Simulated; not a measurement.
Level of theory: DFT PBE+D3(BJ), scalar-relativistic, plane waves, PAW. Settings: cutoff 420 eV, Γ-centred meshes spaced at most about 0.3 Å⁻¹ (2π included), Gaussian smearing. No spin polarisation in the final relaxations.

These are static total energies at zero pressure. Both are relaxed sheets, periodic along a and b.

Compare these two cells of GeS, each relaxed at this level.

A.

```
Ge S
1.0
     3.47375    0.00000    0.00000
    -1.73687    3.00835    0.00000
     0.00000    0.00000   35.45620
Ge S
2 2
Direct
  0.00000 0.00000 0.19997
  0.00000 0.00000 0.36410
  0.33333 0.66667 0.23833
  0.66667 0.33333 0.32575
```

B.

```
Ge S
1.0
     3.48937    0.00000    0.00000
    -1.74469    3.02189    0.00000
     0.00000    0.00000   34.50441
Ge S
2 2
Direct
  0.00000 0.00000 0.20482
  0.66667 0.33333 0.33555
  0.33333 0.66667 0.24410
  0.00000 0.00000 0.37480
```

Task: Which is lower in energy, and by how much?

Result: They are level within the accuracy (2 meV/atom apart, with B the lower in these runs). A has layer group p-3m1 (No. 72), 2.6 Å²/atom and a gap of 1.92 eV on its mesh; B has layer group p3m1 (No. 69), 2.6 Å²/atom and a gap of 1.25 eV. In A, Ge at height 0.00 Å has 3 S at 2.42 Å; S at height 1.36 Å has 3 Ge at 2.42 Å. In B, Ge at height 0.00 Å has 3 S at 2.43 Å; Ge at height 4.51 Å has 3 S at 2.43 Å; S at height 1.36 Å has 3 Ge at 2.43 Å. Both come from invented guesses.

Kohn–Sham gaps at this level usually fall short of measured ones. Cells relaxed within their symmetry can be saddle points.

Both cells are bilayers of the same buckled GeS sheet, and they differ in how the two sheets face each other. Within each sheet, Ge(II) forms three bonds to S and keeps a lone pair, and the bond lengths barely change between the cells. Only the weak contact between the sheets differs, which explains why the energies are level and why no preferred stacking can be named.

The gap is far more sensitive, at 1.92 eV in A and 1.25 eV in B. Each buckled sheet carries an out-of-plane dipole, because Ge and S lie at different heights. In A the sulfur faces meet and the two dipoles cancel by inversion. In B the sheets point the same way and the dipoles add, which shifts the levels of one sheet against those of the other. The smaller gap in B therefore probably separates a valence edge on one sheet from a conduction edge on the other. The comparison doesn't place either bilayer relative to the puckered layers known from bulk GeS.

Time and hardware: of two of the runs behind this (PBE+D3(BJ) cell relaxation; inputs of 4 atoms), the shorter took 45 s of wall time and the longer 77 s, on one thread of Arm Neoverse V2. Launch command: `dft run input.yaml --threads 1 --pin off --max-ram 2560MiB --backend cpu --events-out ev --progress --plain --runs-dir out`. The hosts were shared, so the times are rough. The program was a development build.
